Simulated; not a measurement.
Computed with DFT PBE, scalar-relativistic, plane waves, PAW. Cutoff 420 eV, Γ-centred meshes of about 0.25 Å⁻¹ or finer for metals and 0.3 Å⁻¹ for insulators (2π included), Gaussian smearing. No spin polarisation.

These relaxed cells of Si₆B both derive from the diamond lattice, more or less distorted, and differ in how Si and B are arranged on its sites.

Cell 1.

```xyz
14
Lattice="1.8624 1.0753 21.4496 -1.8624 1.0753 21.4496 0.0000 -2.1506 21.4496" Properties=species:S:1:pos:R:3 pbc="T T T"
Si    0.0000    0.0000   10.2950
Si    0.0000    0.0000    7.9356
Si    0.0000    0.0000   44.3567
Si    0.0000    0.0000   46.7328
Si    0.0000    0.0000   28.5212
Si    0.0000    0.0000   26.1635
Si    0.0000    0.0000   54.0537
Si    0.0000    0.0000   56.4131
Si    0.0000    0.0000   19.9920
Si    0.0000    0.0000   17.6159
Si    0.0000    0.0000   35.8275
Si    0.0000    0.0000   38.1852
B     0.0000    0.0000    0.8455
B     0.0000    0.0000   63.5032
```

Cell 2.

```xyz
14
Lattice="4.8832 2.8193 3.0246 -4.8832 2.8193 3.0246 0.0000 -5.6387 3.0246" Properties=species:S:1:pos:R:3 pbc="T T T"
Si    1.2539    1.4099    1.7140
Si   -1.2539   -1.4099    7.3597
Si   -0.6667    2.0450    5.0113
Si    0.6667   -2.0450    4.0624
Si   -1.8480    0.3809    1.7140
Si    1.8480   -0.3809    7.3597
Si    1.4377    1.5999    4.0624
Si   -1.4377   -1.5999    5.0113
Si    0.5941   -1.7908    1.7140
Si   -0.5941    1.7908    7.3597
Si   -2.1043    0.4451    4.0624
Si    2.1043   -0.4451    5.0113
B     0.0000    0.0000    0.8799
B     0.0000    0.0000    8.1938
```

Question: Which ordering is lower in energy, and by how much?

Answer: Cell 2 (R-3) is lower; cell 1 (R-3m) lies 72 meV/atom higher. Cell 2, 17.8 Å³/atom, no gap on its mesh: Si on its first site is surrounded by 1 B at 2.06 Å and 3 Si at 2.36–2.41 Å; around Si on its second site lie 4 Si at 2.35–2.36 Å; B has 1 B at 1.76 Å and 3 Si at 2.06 Å. Cell 1, 18.4 Å³/atom, no gap on its mesh: Si on its first site is surrounded by 4 Si at 2.32–2.36 Å; around Si on its second site lie 4 Si at 2.32–2.36 Å; around Si on its third site lie 3 B at 2.24 Å and 1 Si at 2.38 Å; B has 1 B at 1.69 Å and 3 Si at 2.24 Å; 3 more sites not described.

With atoms moved at random, cell 2 came back. Cell 1 had no clear such test and can be a saddle point. Other orderings may lie lower.

Both cells contain the same numbers of B–B, Si–B and Si–Si nearest-neighbour contacts, so the preference for cell 2 can't come from a simple bond count. The likelier cause is size mismatch. In cell 1 boron fills whole layers that must share their lateral repeat with the silicon layers. The smaller atom can't draw its neighbours inward, and the Si–B contacts stay stretched and weak at 2.24 Å. In cell 2 the B–B pairs are dispersed through the silicon network, which can close in around each pair; Si–B shortens to 2.06 Å while the Si–Si bonds remain close to their normal length. The smaller volume per atom fits this picture.

The missing gap in both cells is expected from electron count: boron brings fewer valence electrons than silicon, which probably leaves holes in the bonding states of the tetrahedral network whatever the ordering. Because B–B pairs occur in both cells, the energy difference doesn't show whether pairing itself is favourable over isolated boron atoms.

Wall-clock times, where recorded: PBE cell relaxation (2 runs, 14 atoms), 41 s to 4.1 min each on one thread; PBE phonon run, 2.4 min on 3 threads. They ran on AMD EPYC 9R45 (Zen 5). Launch command of the longest: `dft run input.yaml --threads 1 --pin off --max-ram 2560MiB --backend cpu --events-out ev --progress --plain --runs-dir out`. The times give a sense of scale, and aren't a controlled comparison. The hosts were shared with other jobs. The program was a development build.
